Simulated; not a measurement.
**TiPb3O (Pm-3m)**

All numbers below come from DFT PBE, scalar-relativistic, plane waves, PAW.

Settings: cutoff 420 eV, Γ-centred mesh 8×8×8 on the computed 5-atom cell, Gaussian smearing of 0.10 eV; collinear spin from starting moments 0.3 0.0 0.0 0.0 1.4 μB.

The structure is relaxed at this level of theory with its symmetry kept, and needn't be the ground state of this composition.

Space group Pm-3m (No. 221), cubic, a = 5.399 Å. Around Ti lie 6 Pb at 2.70 Å; Pb is surrounded by 2 Ti at 2.70 Å, 4 O at 3.82 Å and 8 Pb at 3.82 Å; around O lie 12 Pb at 3.82 Å (long contacts).

- Volume per atom: 31.47 Å³
- Formation energy from the elements' standard states (uncorrected): +0.630 eV/atom
- Kohn–Sham band gap: none (metal)
- Density of states at the Fermi level: 6.0 states/eV per cell
- Orbital (Löwdin) character within 0.5 eV of the Fermi level: O 2p 35 %, Ti 3d 32 %, Pb 6p 29 %
- Bader charge by site (e): Ti (1 in the cell) 1.00, Pb (3 in the cell) -0.11, O (1 in the cell) -0.68
- Total moment: 1.66 μB per cell
- Moment by site (μB): Ti1 0.26, O5 1.24

Spin-orbit coupling is left out, which matters for the bands of heavy elements.

Only this magnetic start was tried.

Another cell of TiPb3O relaxed alike, in Pm-3m, lies 0.59 eV/atom lower, so this cell isn't the stable form at this level.

The cell was found from a structure generator's guess, not taken from experiment. Löwdin shares on free-atom orbitals overweight diffuse shells.

Timing: 3 of the runs behind this (inputs of 5 atoms) took 90 s to 1.8 min of wall time each, on one thread of Intel Xeon Platinum 8488C (Sapphire Rapids). Launch command: `dft run input.yaml --threads 1 --pin off --max-ram 2560MiB --backend cpu --events-out ev --progress --plain --runs-dir out`. The hosts were shared, and the program was a development build.
